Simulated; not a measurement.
Level of theory: DFT PBE, scalar-relativistic, plane waves, PAW. All cells share a 420 eV cutoff and Γ-centred k meshes spaced at most about 0.3 Å⁻¹ (about 0.25 or finer for metals, 2π included). No spin polarisation.

Temperature and zero-point effects are left out.

Compare these two cells of Al₄B₃P, each relaxed at this level.

1. Space group P-3m1 (No. 164), trigonal, a = 3.039 Å, c = 23.823 Å. Al on its first site has 3 P at 2.56 Å, 3 Al at 2.83 Å and 6 Al at 3.04 Å; Al on its second site has 6 B at 2.39–2.43 Å and 3 P at 2.49 Å; Al on its third site has 12 B at 2.38–2.42 Å; B on its first site is surrounded by 3 B at 1.76 Å and 6 Al at 2.38–2.43 Å; P is surrounded by 6 Al at 2.49–2.56 Å; 3 more sites not described.

2. Space group Cm (No. 8), monoclinic, a = 6.272 Å, b = 3.454 Å, c = 9.495 Å, β = 96.0°. Around Al on its first site lie 2 B at 2.37 Å, 3 P at 2.53–2.57 Å, 1 B at 2.67 Å and 4 Al at 2.75–2.98 Å; Al on its second site is surrounded by 3 B at 2.10–2.14 Å, 3 B at 2.32–2.35 Å and 1 Al at 2.58 Å; Al on its third site has 2 B at 2.36 Å, 1 P at 2.41 Å, 2 P at 2.56 Å, 1 Al at 2.58 Å and 1 Al at 2.98 Å; around B on its first site lie 2 B at 1.73–1.77 Å and 6 Al at 2.32–2.39 Å; P has 6 Al at 2.41–2.57 Å; 3 more sites not described.

Question: Which would you expect to be lower, and how large is the difference?

Answer: Cell 1 is lower, by 30 meV/atom. Cell 1 has space group P-3m1 (No. 164), 11.9 Å³/atom and no gap on its mesh; cell 2 has space group Cm (No. 8), 12.8 Å³/atom and no gap. Counting B or P atoms around Al (for each partner element, those within 1.25 times its shortest distance or 1.15 times the sum of covalent radii, where it is the nearest in units of that sum or under 1.3; a plus sign parts groups by distance over the sum of covalent radii; the shortest distance is added where it exceeds 1.18 times the sum of covalent radii; a slash parts the counts of unlike sites), cell 1 has Al 3/1+6 from 4.1 Å/9/12 and cell 2 has Al 5/6. Cell 1 holds B–B nets (shortest 1.75 Å); cell 2 holds B–B units of three or more atoms (shortest 1.73 Å). The denser one is the lower, and pressure would at first widen the difference. Origin: cell 1, invented; cell 2, invented, then shaken at random and relaxed again.

The k mesh leaves some 4 meV/atom of noise in the energy of each metallic cell. Cells relaxed within their symmetry can be saddle points.
